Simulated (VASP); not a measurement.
Write the native input for VASP 6.6.1 that does the following.

| Property | Result |
| --- | --- |
| Task | single point |
| Functional | PBE |
| Potentials or basis | VASP PAW PBE potentials, release 64 (Y_sv) |
| Cutoff | 700 eV |
| k mesh | 15 × 15 × 7 |
| Occupations | methfessel-paxton, width 0.1 eV |
| Spin | no spin polarisation |
| Dipole correction | no |
| Further INCAR settings | ALGO = Normal; EDIFF = 1e-07; NBANDS = 30 |

The structure of Y (an interface model) lies in POSCAR:

```
Y                                       
1.0
    3.6448930700      0.0000000000      0.0000000000
   -1.8224465400      3.1565700400      0.0000000000
    0.0000000000      0.0000000000     11.4867907048
  Y             
     4
Direct
     0.0000000000000000    0.0000000000000000    0.0000000000000000
     0.3333330000000032    0.6666669999999968    0.2500000000000000
     0.6666669999999968    0.3333330000000032    0.5000000000000000
     0.3333330000000032    0.6666669999999968    0.7500000000000000
```

The cell was built by a generator and needn't be a form met in nature.

One way to write it, as run:

INCAR

```
PREC = Accurate
ENCUT = 700
EDIFF = 1E-7
ISMEAR = 1
SIGMA = 0.1
LREAL = F
LASPH = T
NELM = 60
ALGO = Normal
ISIF = 2
LWAVE = F
LCHARG = T
GGA = PE
LVHAR = T
NBANDS = 30
KPAR = 2
```

KPOINTS

```
Automatic mesh
0
Gamma
  15 15 7
```

Potentials or basis: VASP PAW PBE potentials, release 64 (Y_sv).

Launch:

```bash
$ cat potpaw_PBE.64/Y_sv/POTCAR > POTCAR
$ mpirun -np 2 vasp_std > vasp.out
```

Results of the run:

```
Pressure               : -0.8 GPa
Band gap on the k mesh : none (metal or under the smearing width)
```

Run time: 4.4 min on 2 MPI ranks on Intel(R) Xeon(R) Platinum 8488C (Sapphire Rapids), on a shared host, peak memory 0.68 GiB a rank.
